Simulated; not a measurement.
**Trial structures of HfBi2O2: starts and ends**

All numbers below come from DFT PBE, scalar-relativistic, plane waves, PAW. All cells share a 420 eV cutoff and Γ-centred k meshes spaced at most about 0.3 Å⁻¹ (about 0.25 or finer for metals, 2π included). No spin polarisation in the final relaxations.

Each guess was relaxed in cell and atoms at zero pressure, within the symmetry of its start. These are static total energies at zero pressure. Coordination counts O atoms around Bi and Hf (those within 1.25 times the shortest such distance or 1.15 times the sum of covalent radii; the shortest distance is added where it is long for a bond).

| guess | made from | start group | V start (Å³/atom) | end group | V end (Å³/atom) | coordination at the end | gap on mesh (eV) | E over the lowest end (meV/atom) |
| --- | --- | --- | --- | --- | --- | --- | --- | --- |
| 1 | LaCu2Ge2 type | I4/mmm | 19.0 | ? | ? | ? | ? | ? |
| 2 | CaZn2P2 type | P-3m1 | 20.6 | P-3m1 | 19.8 | Hf 6 from 4.1 Å, Bi 4 | 0 | 1430 |
| 3 | K2HgO2 type | I4/mmm | 18.2 | I4/mmm | 21.1 | Hf 2, Bi 5 from 2.9 Å | 0 | 670 |
| 4 | random cell | P-6m2 | 22.8 | P-6m2 | 21.0 | Hf 6, Bi 3 from 3.6 Å | 0 | 0 |
| 5 | random cell | I4/mmm | 22.8 | I4/mmm | 20.7 | Hf 4, Bi 2 from 2.8 Å | 0 | 254 |
| 6 | random cell | P6/mmm | 24.1 | P6/mmm | 23.4 | Hf 6, Bi 6 from 4.0 Å | 0 | 436 |

Guess 1 as it starts:

```
CELL_PARAMETERS angstrom
-2.14512 2.14512 5.14954
2.14512 -2.14512 5.14954
2.14512 2.14512 -5.14954
ATOMIC_POSITIONS crystal
Hf 0.00000 0.00000 0.00000
Bi 0.25000 0.75000 0.50000
Bi 0.75000 0.25000 0.50000
O 0.62606 0.62606 0.00000
O 0.37394 0.37394 0.00000
```

Question: Fill in the missing row: what does this guess relax into, and where does it rank?

Answer: It ends in space group I4/mmm (No. 139), with a = 5.445 Å, c = 7.554 Å, 22.4 Å³/atom and no gap. It lies 0.84 eV/atom over the lowest end, above guess 3 and below guess 2. Counting O atoms around Bi and Hf, this end has Hf 2, Bi 4 from 2.7 Å and the lowest (guess 4) has Hf 6, Bi 3 from 3.6 Å.

```xyz
5
Lattice="-2.7226 2.7226 3.7769 2.7226 -2.7226 3.7769 2.7226 2.7226 -3.7769" Properties=species:S:1:pos:R:3 pbc="T T T"
Hf    0.0000    0.0000    0.0000
Bi    2.7226    0.0000    1.8884
Bi    0.0000    2.7226    1.8884
O     0.0000    0.0000    5.5551
O     0.0000    0.0000    1.9987
```

The zero of energy is the elements' standard structures at the same level (O₂ as a molecule); no fitted shifts are applied.

Question: Is the lowest end bound against the elements?

Answer: Yes: its formation energy is −1.50 eV/atom. It lies below the elements, which doesn't yet make it stable against other compounds or structures.

No dispersion correction is applied, so the spacing and binding between layers, chains or molecules are poorly described (P-6m2), and this can change margins and order among such cells. Spin–orbit coupling, which can matter for Bi and Hf, is left out. Cells relaxed within their symmetry can be saddle points. A lower structure may well exist outside this small set. Some structure types and database cells were kept out of the candidates from the start, so a known form may be missing.

Run times: 6 of the runs behind this (PBE cell relaxation; inputs of 5 atoms) took 31 s to 3.8 min of wall time each (median 85 s), on one thread of Intel Xeon 6975P-C (Granite Rapids). Launch command: `dft run input.yaml --threads 1 --pin off --max-ram 2560MiB --backend cpu --events-out ev --progress --plain --runs-dir out`. The hosts were shared, so the times are rough. The program was a development build.
